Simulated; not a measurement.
## Is this CdHg3Se4 structure stable?

The structure comes from a generated guess, relaxed at this level; another structure or a mixture of phases may lie lower.

Theory: DFT PBE, scalar-relativistic, plane waves, PAW. Plane waves to 420 eV, an 8×8×4 mesh through Γ for the 8-atom cell and 0.10 eV Gaussian smearing; no spin polarisation.

```xyz
8
Lattice="4.4199 0.0000 0.0000 0.0000 4.4199 0.0000 0.0000 0.0000 12.4648" Properties=species:S:1:pos:R:3 pbc="T T T"
Cd    2.2099    2.2099    6.2324
Hg    0.0000    0.0000    9.3310
Hg    2.2099    2.2099    0.0000
Hg    0.0000    0.0000    3.1338
Se    2.2099    0.0000   10.8978
Se    0.0000    2.2099    1.5670
Se    2.2099    0.0000    4.7036
Se    0.0000    2.2099    7.7612
```

Energies over the elements count from the elements' standard structures at the same level, with no fitted energy shifts. The references include crystalline Hg.

Question: These tests were run: energy against the elements; phonons on a 2×2×1 q mesh; elastic tensor. What do they show?

Answer:

| test | result |
| --- | --- |
| energy against the elements | −0.32 eV/atom |
| phonons on a 2×2×1 q mesh | no imaginary mode on the mesh, but the interpolation dips to 24i cm⁻¹ between its points |
| elastic tensor | least eigenvalue 8 GPa |

It fails none of these tests outright. Whether a mixture of other phases lies lower isn't tested here. Undecided within the accuracy: phonons on a 2×2×1 q mesh and elastic tensor.

Spin–orbit coupling, which can matter for Hg, is left out. The reference form of Se is held partly by dispersion forces, which this level lacks. The run for the phonons used an 8×8×4 k mesh and Fermi–Dirac smearing of 0.15 eV. The run for the elastic tensor used an 8×8×4 k mesh and Fermi–Dirac smearing of 0.15 eV.

Wall times, where recorded: PBE single point (8 atoms), 3.6 s; PBE cell relaxation (8 atoms), 34 s; PBE elastic-constant run (8 atoms), 19 min; PBE phonon run, 29 min. They ran on 4 threads of Intel Xeon Platinum 8488C (Sapphire Rapids). Launch command: `dft run input.yaml --threads 4 --pin off --max-ram 8192MiB --backend cpu --events-out ev --progress --plain --runs-dir out`. The times give a sense of scale, and aren't a controlled comparison. The hosts were shared, and the program was a development build.
